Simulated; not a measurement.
Computed with DFT PBE, scalar-relativistic, plane waves, PAW. Settings: cutoff 420 eV, Γ-centred meshes spaced at most about 0.3 Å⁻¹, and about 0.25 Å⁻¹ or finer for metals (2π included), Gaussian smearing. No spin polarisation.

All energies are static (0 K, no zero-point motion).

Compare these two cells of Al4Ir, each relaxed at this level.

A.

```xyz
5
Lattice="-2.3524 2.6533 3.4784 2.3524 -2.6533 3.4784 2.3524 2.6533 -3.4784" Properties=species:S:1:pos:R:3 pbc="T T T"
Al    0.0000    1.3379    2.2411
Al    2.3524    1.3154   -1.2374
Al    2.3524    1.3154    1.2374
Al    0.0000    1.3379    4.7158
Ir    0.0000    0.0000    0.0000
```

B.

```xyz
10
Lattice="7.6537 0.0000 0.0000 -3.8269 6.6283 0.0000 0.0000 0.0000 5.2679" Properties=species:S:1:pos:R:3 pbc="T T T"
Al    1.9134    3.3142    2.6339
Al    3.8269    0.0000    2.6339
Al   -1.9134    3.3142    2.6339
Al    1.9134    3.3142    0.0000
Al    3.8269    0.0000    0.0000
Al   -1.9134    3.3142    0.0000
Al    0.0000    4.4189    3.9509
Al    3.8269    2.2094    1.3170
Ir    0.0000    4.4189    1.3170
Ir    3.8269    2.2094    3.9509
```

Question: Which would you expect to be lower, and how large is the difference?

Answer: B is lower, by 120 meV/atom. A has space group Immm (No. 71), 17.4 Å³/atom and no gap on its mesh; B has space group P6_3/mmc (No. 194), 26.7 Å³/atom and no gap. Counting all near atoms (those within 1.25 times the shortest distance at each site; a plus sign parts nearer from farther groups; a slash parts the counts of unlike sites), A has Al 6+2, Ir 4+8 and B has Al 6/8, Ir 8. The lower one is the more open, so pressure narrows the difference. Both come from invented guesses. Shaken at random and relaxed again, B came back. The lowest form computed isn't among them: it has space group P4/mmm (No. 123), 16.5 Å³/atom and lies 181 meV/atom below the best shown.

Spin–orbit coupling, which can matter for Ir, is left out. Cells without such a test can be saddle points. Some types were kept out of the candidates beforehand, so the set may lack a known form.
